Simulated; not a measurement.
Method: DFT PBE, scalar-relativistic, plane waves, PAW. The screen uses 420 eV, coarse Γ-centred meshes (up to 0.6 Å⁻¹ on the start cell), Gaussian smearing of 0.2 eV, tolerances of 0.08 eV/Å and 0.8 GPa and 16 steps at most, with the symmetry of each start kept. No spin polarisation. Energies are free energies per atom, good to about 0.1 eV/atom between metallic cells, end volumes are rough, and groups of ends are read at 0.1 Å.

Two trial cells of W2O, not yet relaxed:

A.

```xyz
3
Lattice="3.9134 0.0000 0.0000 0.0000 2.9936 2.2757 0.0000 -2.9936 2.2757" Properties=species:S:1:pos:R:3 pbc="T T T"
W     1.9567    1.0359    2.7485
W     1.9567   -1.0359    2.7485
O     0.0000    0.0000    2.0367
```

B.

```xyz
6
Lattice="2.7927 0.0000 0.0000 -1.3964 2.4186 0.0000 0.0000 0.0000 10.9778" Properties=species:S:1:pos:R:3 pbc="T T T"
W     0.0000    1.6124    6.8611
W     1.3964    0.8062    1.3722
W     0.0000    1.6124    9.6056
W     1.3964    0.8062    4.1167
O     0.0000    1.6124    2.7444
O     1.3964    0.8062    8.2333
```

Question: Does the order of the two change on relaxation?

Answer: As given, B is lower by 1.62 eV/atom. Relaxed, B is lower by 0.81 eV/atom, so the order holds. A goes from Amm2 at 17.8 Å³/atom to Cmmm at 14.9 Å³/atom and gains 1.37 eV/atom. B goes from P6_3/mmc at 12.4 Å³/atom to P6_3/mmc at 12.7 Å³/atom and gains 0.56 eV/atom. The closest pair in A goes from W–W at 2.07 Å to W–O at 2.06 Å. The closest pair in B goes from W–O at 2.12 Å to W–O at 2.28 Å. At the end: counting O atoms around W (those within 1.25 times the shortest such distance or 1.15 times the sum of covalent radii), A has W 2 and B has W 3.

Spin–orbit coupling, which can matter for W, is left out.

Time and hardware: of two of the runs behind this (PBE cell relaxation; inputs of 3 to 6 atoms), the shorter took 22 s of wall time and the longer 59 s, on one thread of Arm Neoverse V1. Launch command: `dft run input.yaml --threads 1 --pin off --max-ram 2560MiB --backend cpu --events-out ev --progress --plain --runs-dir out`. The hosts were shared, and the program was a development build.
